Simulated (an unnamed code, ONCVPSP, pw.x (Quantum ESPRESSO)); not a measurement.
## Equation-of-state test of one ONCV potential (W (Z = 74))

| Property | Result |
| --- | --- |
| Element | tungsten (W) |
| Generator | ONCVPSP 4.0.1.1 (patched build) |
| Type | optimised norm-conserving Vanderbilt (ONCV) |
| Functional | PBEsol |
| Relativity | scalar-relativistic |
| Frozen core | [Kr] 4d10 4f14 |
| Valence charge | 14 |
| Reference configuration | 5s2 5p6 5d4 6s2 |
| Partial waves | 5s+6s: rc 2.00 bohr, ncon 3, nbas 7, qcut 5 1/bohr, 2 projectors; 5p: rc 1.95 bohr, ncon 5, nbas 8, qcut 5.8 1/bohr, 2 projectors, debl 0.9 Ha; 5d: rc 1.75 bohr, ncon 4, nbas 9, qcut 5.4 1/bohr, 1 projector |
| Local potential | polynomial inside 1.35 bohr (lpopt 5, dvloc0 0 Ha) |
| Core correction | Teter function fitted to the true core (icmod 2), fcfact 0.25 |

In the p channel the program set the typed energies aside and used -1.588, 0.250 Ha.

Atomic tests: cutoffs needed: 14 Ha and 25 Ha (the cutoffs (Ha) at which the residual kinetic energy of the hardest occupied pseudo-wave falls to 1 and 0.1 mHa per electron); ghost test: no bound ghost flagged; GHOST(+) flagged for s at 97.1 eV; largest excitation error: -153 meV (all-electron minus pseudo) for 5s2 5p5 5d4 6s2, out of 4 test configurations.

Crystal test: bcc W in pw.x 7.5, no spin, 15³ k-points, Fermi–Dirac smearing 0.01 Ry, cutoffs 60/240 Ry. The reference is all-electron LAPW (unnamed code) with the same functional, mesh and smearing; V0 and B0 come from Birch–Murnaghan fits to the pressures at five volumes. Errors are pseudo minus all-electron; Δ is the rms difference of the E(V) curves that follow from these fits, minima aligned, over ±6 % about the mean V0. Mesh and smearing are coarse, so the numbers serve the comparison and aren't converged zero-temperature values; the lattice is a test structure that the element need not adopt.

```csv
V (Å³/atom),P all-electron (GPa),P pseudo (GPa)
14.903,18.56,14.39
15.295,8.81,5.08
15.687,0.22,-3.13
16.079,-7.35,-10.36
16.471,-14.00,-16.72
```

All-electron: a0 = 3.155 Å (V0 = 15.70 Å³/atom), B0 = 321.1 GPa.

Pseudopotential: mean pressure error (GPa): -3.39; a0 (Å): 3.144; a0 error (%): -0.35; B0 error (%): -0.2; Δ (meV/atom): 11.7.

At the middle volume, how do free energy and pressure move when the wave cutoff is lowered (ecutrho kept at four times it)?

| cutoff (Ry) | shift of F (meV/atom) | shift of P (GPa) |
| --- | --- | --- |
| 27 | +103.1 | -5.56 |
| 36 | +23.7 | -0.04 |
| 48 | +10.1 | -0.18 |

The run at the middle volume (120 k-points, 8 iterations) took about 24 s on one core of a shared host (Neoverse-N1, 64 threads, 124 GiB, load 60).
